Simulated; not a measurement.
# Trial structures of HoTe3: starts and ends

Computed with DFT PBE, scalar-relativistic, plane waves, PAW, and for the lanthanide a 4f-in-core norm-conserving potential. Settings: cutoff 690 eV, Γ-centred meshes spaced at most about 0.3 Å⁻¹, and about 0.25 Å⁻¹ or finer for metals (2π included), Gaussian smearing. No spin polarisation in the final relaxations.

Each guess was relaxed in cell and atoms at zero pressure, within the symmetry of its start. These are static total energies at zero pressure. Coordination counts Te atoms around Ho (those within 1.25 times the shortest such distance or 1.15 times the sum of covalent radii, 1.27 where that leaves under three; a plus sign parts nearer from farther groups).

```tsv
guess	made from	start group	V start (Å³/atom)	end group	V end (Å³/atom)	coordination at the end	gap on mesh (eV)	E over the lowest end (meV/atom)
1	YPb3 type	Pm-3m	31.6	Pm-3m (Cu3Au (L1_2))	28.7	Ho 12	0	195
2	Lu3Sc type	P6_3/mmc	40.6	?	?	?	?	?
3	random cell	Im-3m	33.5	Im-3m	32.4	Ho 6	0	0
4	CeCd3 type	Fm-3m	30.5	Fm-3m (BiF3 (D0_3))	28.3	Ho 8+6	0	161
```

Guess 2 as it starts:

```
Ho Te
1.0
     7.85500    0.00000    0.00000
    -3.92750    6.80263    0.00000
     0.00000    0.00000    6.07542
Ho Te
2 6
Direct
  0.33333 0.66667 0.75000
  0.66667 0.33333 0.25000
  0.16822 0.33643 0.25000
  0.16822 0.83178 0.25000
  0.66357 0.83178 0.25000
  0.83178 0.66357 0.75000
  0.83178 0.16822 0.75000
  0.33643 0.16822 0.75000
```

Question: Fill in the missing row: what does this guess relax into, and where does it rank?

Answer: It ends in the Ni3Sn (D0_19) type, space group P6_3/mmc (No. 194), with a = 6.645 Å, c = 5.969 Å, 28.5 Å³/atom and no gap. It lies 51 meV/atom over the lowest end, above guess 3 and below guess 4. Counting Te atoms around Ho, this end has Ho 12 and the lowest (guess 3) has Ho 6.

Space group P6_3/mmc (No. 194). a = 6.645 Å, b = 6.645 Å, c = 5.969 Å, α = 90.00°, β = 90.00°, γ = 120.00°
| atom | site | symmetry | x | y | z |
| --- | --- | --- | --- | --- | --- |
| Ho | 2d | -6m2 | 0.3333 | 0.6667 | 0.7500 |
| Te | 6h | mm2 | 0.1740 | 0.3480 | 0.2500 |

Formation energies are uncorrected and refer to the elements' standard structures at the same level.

Question: Is the lowest end bound against the elements?

Answer: Yes: its formation energy is −0.53 eV/atom. It lies below the elements, which doesn't yet make it stable against other compounds or structures.

These runs have no spin–orbit coupling, which can matter for Te. In Im-3m, Fm-3m, Pm-3m an odd number of valence electrons (the lanthanide is held trivalent, its 4f shell in the core) allows no gap without spin; another valence of the lanthanide, a larger cell or a magnetic state could open one. The reference form of Te is held partly by dispersion forces, which this level lacks. Cells relaxed within their symmetry can be saddle points. The part of the Crystallography Open Database at hand lists HoTe3 in space group No. 63, which no cell shown has. Some candidate types were left out of the draw beforehand, so a known form may be missing.

The lanthanide is trivalent by construction, without f bands, f moments or other valences. The reference runs of the other elements, and any phases without the lanthanide, used 420 eV, which shifts energies against them by under 10 meV/atom. The lanthanide's reference is the lowest of its hcp, dhcp and fcc cells.

Run times: 4 of the runs behind this (PBE cell relaxation; inputs of 4 to 8 atoms) took 1.7 to 20 min of wall time each, on one thread of Intel Xeon at 2.5 GHz (Skylake/Cascade Lake). Launch command: `dft run input.yaml --threads 1 --pin off --max-ram 2560MiB --backend cpu --events-out ev --progress --plain --runs-dir out`. The hosts were shared with other jobs. The program was a development build.
